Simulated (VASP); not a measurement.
# InGaN2 (P3m1) in VASP: notebook

One crystal, InGaN2, is run at these levels: LDA; tasks: single point.

Program: VASP 6.6.1. These are calculated values, not measurements. Logs are shortened: lines on timing, memory, paths and dates and some standing lists are left out, and cuts for length are marked.

### Step 1. The crystal as given

The structure is trigonal, space group P3m1 (No. 156). Conventional cell: a = 3.320 Å, b = 3.320 Å, c = 10.908 Å, α = 90.00°, β = 90.00°, γ = 120.00°. In (site symmetry 3m) has 4 N at 2.08 to 2.12 Å as nearest neighbours. In (site symmetry 3m) has 4 N at 2.09 to 2.15 Å as nearest neighbours. Ga (site symmetry 3m) has 4 N at 1.93 to 2.00 Å as nearest neighbours. Ga (site symmetry 3m) is surrounded by 4 N at 1.91 to 2.00 Å. Around N (site symmetry 3m) lie 4 In at 2.09 to 2.12 Å. N (site symmetry 3m) is surrounded by 4 Ga at 1.93 to 2.00 Å. Around N (site symmetry 3m) lie 3 Ga at 2.00 Å and 1 In at 2.15 Å. Around N (site symmetry 3m) lie 1 Ga at 1.91 Å and 3 In at 2.08 Å.

The cell comes from a database or a generator and needn't be the stable form of this composition.

### Step 2. Single point, LDA

File INCAR:

```
PREC     = Accurate       # precision mode
ENCUT    = 520            # plane-wave cutoff, eV
EDIFF    = 1E-6           # SCF threshold, eV
ISMEAR   = 0              # smearing method
SIGMA    = 0.02           # smearing width, eV
LREAL    = False          # projectors in reciprocal space
LASPH    = True           # aspherical terms in the spheres
NELM     = 100            # most SCF steps
ALGO     = Fast           # electronic algorithm
ISIF     = 2              # what is computed and relaxed
LWAVE    = False          # write WAVECAR
LCHARG   = True           # write CHGCAR
LELF     = True           # ELF
LVHAR    = True         
NBANDS   = 46             # bands
```

File KPOINTS:

```
regular mesh
0
Gamma
  12 12 4
```

File POSCAR:

```
InGaN2
1.0
    3.3199860154      0.0000000000      0.0000000000
   -1.6599930077      2.8751922295      0.0000000000
    0.0000000000      0.0000000000     10.9080087599
In Ga N
2 2 4
Direct
    0.3333333333      0.6666666667     -0.0090352004
    0.6666666667      0.3333333333      0.2610651903
    0.3333333333      0.6666666667      0.5116907944
    0.6666666667      0.3333333333      0.7416868972
    0.3333333333      0.6666666667      0.1853696007
    0.3333333333      0.6666666667      0.6884263811
    0.6666666667      0.3333333333      0.4583346034
    0.6666666667      0.3333333333      0.9164617335
```

Potentials or basis: VASP PAW LDA potentials, release 64 (In_d, Ga_d, N).

Run with:

```sh
$ cat potpaw_LDA.64/In_d/POTCAR potpaw_LDA.64/Ga_d/POTCAR potpaw_LDA.64/N/POTCAR > POTCAR
$ mpirun -np 1 vasp_std > vasp.out
```

OUTCAR:

```text
PREC = Accurate
   ENCUT = 520
   EDIFF = 1E-6
   ISMEAR = 0
   LREAL = False
   LASPH = True
   NELM = 100
   ISIF = 2

 ion  position               nearest neighbor table
   1  0.333  0.667  0.991-   8 2.08   8 2.08   8 2.08   5 2.12   4 3.33   4 3.33   4 3.33   2 3.51
                             2 3.51   2 3.51
   2  0.667  0.333  0.261-   5 2.09   5 2.09   5 2.09   7 2.15   3 3.34   3 3.34   3 3.34   1 3.51
                             1 3.51   1 3.51
   3  0.333  0.667  0.512-   6 1.93   7 2.00   7 2.00   7 2.00   2 3.34   2 3.34   2 3.34
   4  0.667  0.333  0.742-   8 1.91   6 2.00   6 2.00   6 2.00   1 3.33   1 3.33   1 3.33
   5  0.333  0.667  0.185-   2 2.09   2 2.09   2 2.09   1 2.12
   6  0.333  0.667  0.688-   3 1.93   4 2.00   4 2.00   4 2.00
   7  0.667  0.333  0.458-   3 2.00   3 2.00   3 2.00   2 2.15
   8  0.667  0.333  0.916-   4 1.91   1 2.08   1 2.08   1 2.08

  LATTYP: Found a hexagonal cell.
 ALAT       =     3.3199860154
 C/A-ratio  =     3.2855586467

  Lattice vectors:

 A1 = (   3.3199860154,   0.0000000000,   0.0000000000)
 A2 = (  -1.6599930077,   2.8751922295,   0.0000000000)
 A3 = (   0.0000000000,   0.0000000000,  10.9080087599)

Analysis of symmetry for initial positions (statically):
=====================================================================
 Subroutine PRICEL returns:
 Original cell was already a primitive cell.

 Routine SETGRP: Setting up the symmetry group for a
 hexagonal supercell.

 Subroutine GETGRP returns: Found  6 space group operations
 (whereof  6 operations were pure point group operations)
 out of a pool of 24 trial point group operations.

The static configuration has the point symmetry C_3v.

Analysis of symmetry for dynamics (positions and initial velocities):
=====================================================================
 Subroutine PRICEL returns:
 Original cell was already a primitive cell.

 Routine SETGRP: Setting up the symmetry group for a
 hexagonal supercell.

 Subroutine GETGRP returns: Found  6 space group operations
 (whereof  6 operations were pure point group operations)
 out of a pool of 24 trial point group operations.

The dynamic configuration has the point symmetry C_3v.

 Subroutine INISYM returns: Found  6 space group operations
 (whereof  6 operations are pure point group operations),
 and found     1 'primitive' translations

----------------------------------------------------------------------------------------

                                     Primitive cell

  volume of cell :     104.1235

  direct lattice vectors                    reciprocal lattice vectors
     3.319986015  0.000000000  0.000000000     0.301206088  0.173901416  0.000000000
    -1.659993008  2.875192230  0.000000000     0.000000000  0.347802832  0.000000000
     0.000000000  0.000000000 10.908008760     0.000000000  0.000000000  0.091675761

  length of vectors
     3.319986015  3.319986015 10.908008760     0.347802832  0.347802832  0.091675761

  position of ions in fractional coordinates (direct lattice)
     0.333333333  0.666666667  0.990964800
     0.666666667  0.333333333  0.261065190
     0.333333333  0.666666667  0.511690794
     0.666666667  0.333333333  0.741686897
     0.333333333  0.666666667  0.185369601
     0.333333333  0.666666667  0.688426381
     0.666666667  0.333333333  0.458334603
     0.666666667  0.333333333  0.916461734

  ion indices of the primitive-cell ions
   primitive index   ion index
                 1           1
                 2           2
                 3           3
                 4           4
                 5           5
                 6           6
                 7           7
                 8           8

----------------------------------------------------------------------------------------

 KPOINTS: regular mesh

Automatic generation of k-mesh.
 Grid dimensions read from file:
 generate k-points for:   12   12    4

 Generating k-lattice:

  Cartesian coordinates                     Fractional coordinates (reciprocal lattice)
     0.025100507  0.014491785  0.000000000     0.083333333  0.000000000  0.000000000
     0.000000000  0.028983569  0.000000000     0.000000000  0.083333333  0.000000000
     0.000000000  0.000000000  0.022918940     0.000000000  0.000000000  0.250000000

  Length of vectors
     0.028983569  0.028983569  0.022918940

  Shift w.r.t. Gamma in fractional coordinates (k-lattice)
     0.000000000  0.000000000  0.000000000

 Subroutine IBZKPT returns following result:
 ===========================================

 Found     69 irreducible k-points:

 Following reciprocal coordinates:
            Coordinates               Weight
  0.000000  0.000000  0.000000      1.000000
  0.083333  0.000000  0.000000      6.000000
  0.166667  0.000000  0.000000      6.000000
  0.250000  0.000000  0.000000      6.000000
  0.333333  0.000000  0.000000      6.000000
  0.416667  0.000000  0.000000      6.000000
[... 16 lines left out ...]
  0.166667  0.000000  0.250000      6.000000
  0.000000  0.166667  0.250000      6.000000
 [... further k-points ...]
   k-points           NKPTS =     69   k-points in BZ     NKDIM =     69   number of bands    NBANDS=     46
   number of dos      NEDOS =    301   number of ions     NIONS =      8
   total plane-waves  NPLWV =  65856
   dimension x,y,z NGX =    28 NGY =   28 NGZ =   84
   dimension x,y,z NGXF=    56 NGYF=   56 NGZF=  168
   ions per type =               2   2   4
   NGX,Y,Z   is equivalent  to a cutoff of  14.02, 14.02, 12.80 a.u.
   NGXF,Y,Z  is equivalent  to a cutoff of  28.04, 28.04, 25.60 a.u.
 SYSTEM =  unknown system
   PREC   = accura    normal or accurate (medium, high low for compatibility)
   ISTART =      0    job   : 0-new  1-cont  2-samecut
   ICHARG =      2    charge: 1-file 2-atom 10-const
   ISPIN  =      1    spin polarized calculation?
   LNONCOLLINEAR =      F non collinear calculations
   LSORBIT =      F    spin-orbit coupling
   LASPH  =      T    aspherical Exc in radial PAW
   ENCUT  =  520.0 eV  38.22 Ry    6.18 a.u.   6.17  6.17 20.28*2*pi/ulx,y,z
   NELM   =    100;   NELMIN=  2; NELMDL= -5     # of ELM steps
   EDIFF  = 0.1E-05   stopping-criterion for ELM
[... 8 lines left out ...]
   TEBEG  =    0.0;   TEEND  =   0.0 temperature during run
   PSTRESS=    0.0 pullay stress
   NELECT =      72.0000    total number of electrons
   NUPDOWN=      -1.0000    fix difference up-down
   EMIN   =  10.00;   EMAX   =-10.00  energy-range for DOS
   EFERMI =   0.00;   METHOD = LEGACY
   ISMEAR =     0;   SIGMA  =   0.02  broadening in eV -4-tet -1-fermi 0-gaus
   EFERMI_NEDOS =   21; number of points for ismear=-14 and -15
   IALGO  =     68    algorithm
   IMIX   =      4    mixing-type and parameters
     AMIX     =   0.40;   BMIX     =  1.00
     AMIX_MAG =   1.60;   BMIX_MAG =  1.00
  volume/ion in A,a.u.               =      13.02        87.83
  Fermi-wavevector in a.u.,A,eV,Ry     =   1.447670  2.735699 28.514373  2.095747
  Thomas-Fermi vector in A             =   2.565598
   LORBIT       =      0    0 simple, 1 ext, 2 COOP (PROOUT), +10 PAW based schemes
   GGA     = CA    functional components
   LHFCALC =     F    Hartree Fock is set to
   AEXX    =    0.0000 exact exchange contribution
   IVDW    =     0    specifies the selected vdW correction
   LEPSILON=     F    determine dielectric tensor
   LRPA    =     F    only Hartree local field effects (RPA)
 non-spin polarized calculation
 RMM-DIIS sequential band-by-band and
 Gauss-broadening in eV      SIGMA  =   0.02
  energy-cutoff  :      520.00
  volume of cell :      104.12
 maximum number of plane-waves:      2828
 NGX is ok and might be reduce to    28
   NGX = 13   NGY = 13   NGZ = 41

 number of electron      71.9999999 magnetization

 Free energy of the ion-electron system (eV)
  ---------------------------------------------------
  ext. energy  EPLUGINS =         0.00000000
  ---------------------------------------------------
  free energy    TOTEN  =       -52.02114885 eV

  energy without entropy =      -52.02114885  energy(sigma->0) =      -52.02114885

 E-fermi :   6.5207     XC(G=0): -11.7336

 val. band max:        6.4047690528   @ k =   0.0000   0.0000   0.0000
 cond. band min:       6.7487932914   @ k =   0.0000   0.0000   0.0000
 fundamental gap:      0.3440242387
 Fermi energy:         6.5207310869

 k-point     1 :       0.0000    0.0000    0.0000
  band No.  band energies     occupation
      1      -9.2959      2.00000
      2      -8.9268      2.00000
      3      -8.8326      2.00000
      4      -8.7626      2.00000
      5      -7.6625      2.00000
      6      -7.6625      2.00000
[... 38 lines left out ...]
     45      15.0451      0.00000
     46      15.8363      0.00000

 k-point     2 :       0.0833    0.0000    0.0000
  band No.  band energies     occupation
      1      -9.2478      2.00000
      2      -8.9078      2.00000
      3      -8.8268      2.00000
      4      -8.7572      2.00000
      5      -7.6527      2.00000
      6      -7.6491      2.00000
[... 38 lines left out ...]
     45      15.2394      0.00000
     46      15.7910      0.00000

 k-point     3 :       0.1667    0.0000    0.0000
  band No.  band energies     occupation
      1      -9.1251      2.00000
      2      -8.8661      2.00000
      3      -8.8205      2.00000
      4      -8.7481      2.00000
      5      -7.6267      2.00000
      6      -7.6110      2.00000
[... 38 lines left out ...]
     45      15.3784      0.00000
     46      15.7871      0.00000

 k-point     4 :       0.2500    0.0000    0.0000
  band No.  band energies     occupation
      1      -8.9876      2.00000
      2      -8.8556      2.00000
      3      -8.8076      2.00000
      4      -8.7422      2.00000
      5      -7.5949      2.00000
      6      -7.5778      2.00000
[... 920 lines left out ...]
     45      15.2630      0.00000
     46      15.7219      0.00000

 k-point    23 :       0.1667    0.0000    0.2500
  band No.  band energies     occupation
      1      -9.1158      2.00000
      2      -8.8715      2.00000
      3      -8.8258      2.00000
      4      -8.7483      2.00000
      5      -7.6268      2.00000
      6      -7.6113      2.00000
[... 38 lines left out ...]
     45      15.2165      0.00000
     46      15.7534      0.00000

 k-point    24 :       0.0000    0.1667    0.2500
  band No.  band energies     occupation
      1      -9.1160      2.00000
      2      -8.8692      2.00000
      3      -8.8284      2.00000
      4      -8.7477      2.00000
      5      -7.6268      2.00000
      6      -7.6114      2.00000
[... 38 lines left out ...]
     45      15.2653      0.00000
     46      15.7919      0.00000

 [... further k-points ...]
[... 5 lines left out ...]
  --------------------------------------------------------------------------------------
  -------------------------------------------------------------------------------------
  Total        0.4469515      0.4469515      0.4878654     -0.0000000      0.0000000     -0.0000000
  in kB        6.8773695      6.8773695      7.5069234     -0.0000000      0.0000000     -0.0000000
  external PRESSURE =       7.0872208 kB  Pullay stress =       0.0000000 kB

 VOLUME and BASIS-vectors are now :
 -----------------------------------------------------------------------------
  energy-cutoff  :      520.00
  volume of cell :      104.12
      direct lattice vectors                 reciprocal lattice vectors
     3.319986015  0.000000000  0.000000000     0.301206088  0.173901416  0.000000000
    -1.659993008  2.875192230  0.000000000     0.000000000  0.347802832  0.000000000
     0.000000000  0.000000000 10.908008760     0.000000000  0.000000000  0.091675761

 POSITION                                       TOTAL-FORCE (eV/Angst)
 -----------------------------------------------------------------------------------
     -0.00000      1.91679     10.80945         0.000000      0.000000      0.003283
      1.65999      0.95840      2.84770         0.000000      0.000000     -0.004521
     -0.00000      1.91679      5.58153        -0.000000      0.000000     -0.012555
      1.65999      0.95840      8.09033         0.000000      0.000000     -0.003946
     -0.00000      1.91679      2.02201        -0.000000     -0.000000      0.001109
     -0.00000      1.91679      7.50936         0.000000      0.000000      0.006219
      1.65999      0.95840      4.99952        -0.000000      0.000000     -0.013025
      1.65999      0.95840      9.99677         0.000000      0.000000      0.023436
 -----------------------------------------------------------------------------------
    total drift:                                0.000000     -0.000000     -0.000819

  FREE ENERGIE OF THE ION-ELECTRON SYSTEM (eV)
  ---------------------------------------------------
  free  energy   TOTEN  =       -52.0211488466 eV

  energy  without entropy=      -52.0211488466  energy(sigma->0) =      -52.02114885
```

It took 14 min on 1 thread of Intel Xeon Platinum 8488C (Sapphire Rapids), shared host; peak memory 0.38 GiB.

What came out:

* Free energy: -52.0211 eV
* Pressure: 0.7 GPa
* Largest force: 0.023 eV/Å
* Band gap on the k mesh: 0.34 eV, direct

Forces on the atoms (eV/Å):
```
In   0.000  0.000  0.003
In   0.000  0.000 -0.005
Ga   0.000  0.000 -0.013
Ga   0.000  0.000 -0.004
N    0.000  0.000  0.001
N    0.000  0.000  0.006
N    0.000  0.000 -0.013
N    0.000  0.000  0.023
```

Levels at points of the mesh, in eV from the valence-band top:
```tsv
k point	band 33	band 34	band 35	band 36	band 37	band 38	band 39	band 40
(0.00, 0.00, 0.00)	-0.48	-0.42	0.00	0.00	0.34	2.68	3.00	3.35
(0.50, 0.00, 0.00)	-2.12	-2.09	-1.85	-0.99	3.25	3.42	4.32	4.47
(0.00, 0.00, 0.50)	-0.41	-0.41	-0.03	-0.03	1.42	1.96	2.94	3.59
(0.50, 0.00, 0.50)	-2.06	-1.79	-1.55	-1.11	3.11	3.41	3.95	4.71
```

Caveat: spin-orbit coupling is left out, which moves the levels of the heavy elements.

### Step 3. Single point, LDA

File INCAR:

```
SYSTEM = InGaN2
PREC     = Accurate       ! precision mode
ENCUT    = 520            ! plane-wave cutoff, eV
EDIFF    = 1E-7           ! SCF threshold, eV
ISMEAR   = 0              ! smearing method
SIGMA    = 0.02           ! smearing width, eV
LREAL    = .FALSE.        ! projectors in reciprocal space
LASPH    = .TRUE.         ! aspherical terms in the spheres
NELM     = 100            ! most SCF steps
ALGO     = Fast           ! electronic algorithm
ISIF     = 2              ! what is computed and relaxed
LWAVE    = .FALSE.        ! write WAVECAR
LCHARG   = .FALSE.        ! write CHGCAR
GGA      = CA             ! functional
NBANDS   = 46             ! bands
```

File KPOINTS:

```
regular mesh
0
G
  12 12 4
  0 0 0
```

POSCAR is that of step 2.

Potentials or basis: VASP PAW LDA potentials, release 64 (In_d, Ga_d, N).

Run with:

```sh
$ cat potpaw_LDA.64/In_d/POTCAR potpaw_LDA.64/Ga_d/POTCAR potpaw_LDA.64/N/POTCAR > POTCAR
$ mpirun -np 1 vasp_std > vasp.out
```

It took 18 min on 1 thread of Intel Xeon Platinum 8375C at 2.90GHz (Ice Lake), shared host; peak memory 0.38 GiB.

The run converged. Its results:

```yaml
Free_energy: -52.0211 eV
Pressure: 0.7 GPa
Largest_force: 0.028 eV/Å
Band_gap_on_the_k_mesh: 0.35 eV, direct
```

Forces in eV/Å, atoms in the order of the input:
```
In   0.000  0.000  0.002
In   0.000  0.000 -0.004
Ga   0.000  0.000 -0.011
Ga   0.000  0.000 -0.006
N    0.000  0.000  0.000
N    0.000  0.000  0.008
N    0.000  0.000 -0.016
N    0.000  0.000  0.028
```

Levels at points of the mesh, in eV from the valence-band top:
```csv
k point,band 33,band 34,band 35,band 36,band 37,band 38,band 39,band 40
"(0.00, 0.00, 0.00)",-0.48,-0.42,0.00,0.00,0.35,2.69,3.01,3.35
"(0.50, 0.00, 0.00)",-2.12,-2.08,-1.85,-0.99,3.26,3.43,4.32,4.47
"(0.00, 0.00, 0.50)",-0.41,-0.41,-0.03,-0.03,1.43,1.96,2.95,3.60
"(0.50, 0.00, 0.50)",-2.05,-1.79,-1.55,-1.11,3.12,3.42,3.96,4.71
```

Caveat: spin-orbit coupling is left out, which moves the levels of the heavy elements. A hybrid or GW would open this gap; LDA tends to underestimate it.
